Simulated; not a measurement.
Input

```yaml
crystal:
  lattice:
    - [-2.3082569864, 2.3092940656, 1.2791664447]
    - [2.3092940656, -2.3082569864, 1.2791664447]
    - [2.3107742501, 2.3107742501, -1.2772670322]
  atoms:
    - { symbol: Si, position: [0.9999998972, 1.028e-07, 0.0] }
    - { symbol: Si, position: [0.7500001028, 0.2499998972, 0.5] }
hamiltonian:
  xc: revpbe
  pseudopotentials:
    kind: paw
    paw:
      Si: "pseudopotentials/Si.paw"
basis:
  ecutwfc: 420
  fft_grid_basis: typed
kpoints:
  mp_grid: { grid: [15, 15, 10], shift: [0, 0, 0] }
magnetization:
  spin_polarized: false
scf:
  occupations: { method: fermi_dirac, width: 0.1 }
  lower_state_search: "off"
output:
  stress: true
```

and its output:

```
Engine: dft, aarch64-unknown-linux-gnu
Pseudopotentials: kind: paw
Pseudopotential: Si, paw, valence charge 4, recommended cutoff 420 eV (normal) 
Functional definition: revPBE
  parameter kappa = 1.245
  parameter beta = 0.06672455060314922
  exchange = pbe_x(kappa = kappa, mu = beta*pi^2/3)
  correlation = pbe_c(beta = beta)
Crystal: 2 atoms, lattice volume = 27.304 Å³
Basis set: ecut = 420 eV, 533 PW (Γ)
Bands: 8, of which v1, the nominal top of the filled ones, is band 4 counted from 1 (3 counted from 0)
Symmetry: 4 space group operations
Space group: C2/c (ITA 15), of the structure as read, at distance tolerance 3.0e-5 Å
k-points: 608 of 2250
Non-local potential: Si, projectors of the file, l = 0: 2, l = 1: 2, l = 2: 2
PAW form: soft (Blöchl's): semilocal exchange-correlation on the pseudo side does not see the compensation charge
PAW frozen core: Si, regenerated for the run's functional, and the local potential with it (the file was generated under x = pbe(κ = 0.804, μ = 0.2195149727645171), c = pbe(β = 0.06672455060314922))
PAW one-centre angular grid: Si, 110 points (default); XC on 64 Gauss nodes
Initial density: superposition of atomic densities (neutral atoms: chi_scale 0, normalization atom), corrected by the library's trained network
Initial wavefunctions: pseudopotential atomic-orbital guess
Functional: x = revpbe(κ = 1.245, μ = 0.2195149727645171), c = pbe(β = 0.06672455060314922)
SCF iter   1: F=—  HF=-1275.265689 eV  |F-HF|=—  |Δ(HF+E_count)|=         —  Δρ=2.10e-3  dr2=5.27e-4  ethr=1.77e-3  ⟨swp⟩=5.1  Hψ=38644  notcnv=0
SCF iter   2: F=—  HF=-1275.265967 eV  |F-HF|=—  |Δ(HF+E_count)|=   2.77e-4  Δρ=1.25e-3  dr2=1.97e-4  ethr=6.59e-6  ⟨swp⟩=1.8  Hψ=10459  notcnv=0
SCF iter   3: F=—  HF=-1275.266046 eV  |F-HF|=—  |Δ(HF+E_count)|=   7.98e-5  Δρ=5.59e-5  dr2=2.08e-7  ethr=2.47e-6  ⟨swp⟩=2.0  Hψ=7318  notcnv=0
SCF iter   4: F=—  HF=-1275.266047 eV  |F-HF|=—  |Δ(HF+E_count)|=   7.18e-7  Δρ=6.50e-6  dr2=3.45e-9  ethr=2.60e-9  ⟨swp⟩=2.1  Hψ=7485  notcnv=0
iter 5 did not close the SCF: its close was put off for the readings that it lacked (scf_convergence_deferred on its scf_iter line)
SCF iter   5: F=-1275.266047 eV  HF=-1275.266047 eV  |F-HF|=1.92e-10  |Δ(HF+E_count)|=   5.19e-9  Δρ=8.64e-7  dr2=3.32e-10  ethr=4.31e-11  ⟨swp⟩=2.1  Hψ=7274  notcnv=0
SCF iter   6: F=-1275.266047 eV  HF=-1275.266047 eV  |F-HF|=5.14e-11  |Δ(HF+E_count)|=  4.87e-11  Δρ=3.76e-7  dr2=7.30e-11  ethr=4.14e-12  ⟨swp⟩=1.1  Hψ=14224  notcnv=0
SCF 1 converged in 6 iterations: F = -1275.266047 eV  dr2 = 7.30e-11
SCF converged after 6 iterations
Free energy (F): -1275.266047 eV
Harris-Foulkes:  -1275.266047 eV  (|F-HF|=5.14e-11)
Internal energy: -1275.243389 eV  (E = F + TS)
E sigma→0 (E₀):  -1275.254718 eV
Entropy (-TS):   -0.022658 eV (-11.329 meV/atom)
Fermi energy:    11.263202 eV
--- Per-component energies (eV) ---
  E_band       = 43.517960
  E_kinetic    = 86.513193
  E_local      = 3.757608  (includes V_loc(G=0)·N_el)
  E_nonlocal   = 51.204352
  E_hartree    = 1.872018
  E_xc         = -113.558468
  E_vxc        = -97.497427  (∫ρ·V_xc dr)
  E_paw        = -1029.475355  (= ΣΔE_a)
  E_vpaw       = -4.203813  (= ΣTr[D̂ρ^β])
  E_aug_tail   = 0.000013  (compensation charges beyond the density's cutoff)
  E_ewald      = -275.518820
  E_core_change = -0.037931  (= ΣΔE_core)
  E_smearing   = -0.022658  (= −TS)
  E_closure    = 0.000000  (closes the sum)
  Σ components = -1275.266047   (vs F -1275.266047, Δ=0.00e0)
--- Stress (GPa, compression-positive) ---
       18.668126      -0.222219       0.054865
       -0.222219      18.668126       0.054865
        0.054864       0.054864      16.812836
  P = ⅓ Tr σ = 18.0497 GPa (180.497 kbar)
```

The revPBE equation of state behind this (2 atoms in its input) took 3.5 s (wall time) on 2 threads (processor not recorded). The program was a development build.
